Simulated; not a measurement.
# What a trial cell of RuF3 relaxes into

These are results of DFT PBE, scalar-relativistic, plane waves, PAW, not measurements. Cutoff 420 eV, Γ-centred k mesh, Gaussian smearing, collinear spin, first started from parallel moments.

The start is a random cell of RuF3 with space group Fm-3m (No. 225), drawn with lower limits on the distances.

```
CELL_PARAMETERS angstrom
0.00000 3.91009 3.91009
3.91009 0.00000 3.91009
3.91009 3.91009 0.00000
ATOMIC_POSITIONS crystal
Ru 0.25000 0.25000 0.25000
Ru 0.75000 0.75000 0.75000
F 0.83333 0.16667 0.16667
F 0.16667 0.83333 0.83333
F 0.16667 0.83333 0.16667
F 0.83333 0.16667 0.83333
F 0.16667 0.16667 0.83333
F 0.83333 0.83333 0.16667
```

Cell and atoms relax at zero pressure; the relaxation can't lower the symmetry of the start. After a coarse first stage the cell is made exact in the group found at 0.06 Å.

Energies over the elements count from the elements' standard structures at the same level (F₂ as a molecule), with no empirical corrections.

Q: Which crystal results?

A: It ends in Pm-3m (No. 221). The result has the Cu3Au (L1_2) structure. Conventional cell: a = 3.485 Å. Ru is coordinated by 12 F at 2.46 Å; F is coordinated by 4 Ru at 2.46 Å and 8 F at 2.46 Å.

```cif
data_structure
_symmetry_space_group_name_H-M 'Pm-3m'
_symmetry_Int_Tables_number 221
_cell_length_a 3.4855
_cell_length_b 3.4855
_cell_length_c 3.4855
_cell_angle_alpha 90.000
_cell_angle_beta 90.000
_cell_angle_gamma 90.000
_cell_volume 42.34
loop_
_atom_site_label
_atom_site_type_symbol
_atom_site_symmetry_multiplicity
_atom_site_Wyckoff_symbol
_atom_site_fract_x
_atom_site_fract_y
_atom_site_fract_z
_atom_site_occupancy
Ru1 Ru 1 b 0.50000 0.50000 0.50000 1
F1 F 3 d 0.50000 0.00000 0.00000 1
```

Q: What are its volume, energy, gap and moment?

A: The volume per atom is 10.59 Å³. The density is 6.20 g/cm³. The energy over the elements is -0.61 eV/atom and the gap on the 14×14×14 mesh is 0 eV (a metal). The net moment per atom is 1.25 μB. The largest site moment is 3.66 μB.

The final run used a 14×14×14 mesh on its 4-atom cell and 0.10 eV smearing. The k mesh leaves about 4 meV/atom of noise in metals. Symmetry constrained the relaxation, so the result can be a saddle point. The steps took roughly 2.2 core-minutes in all.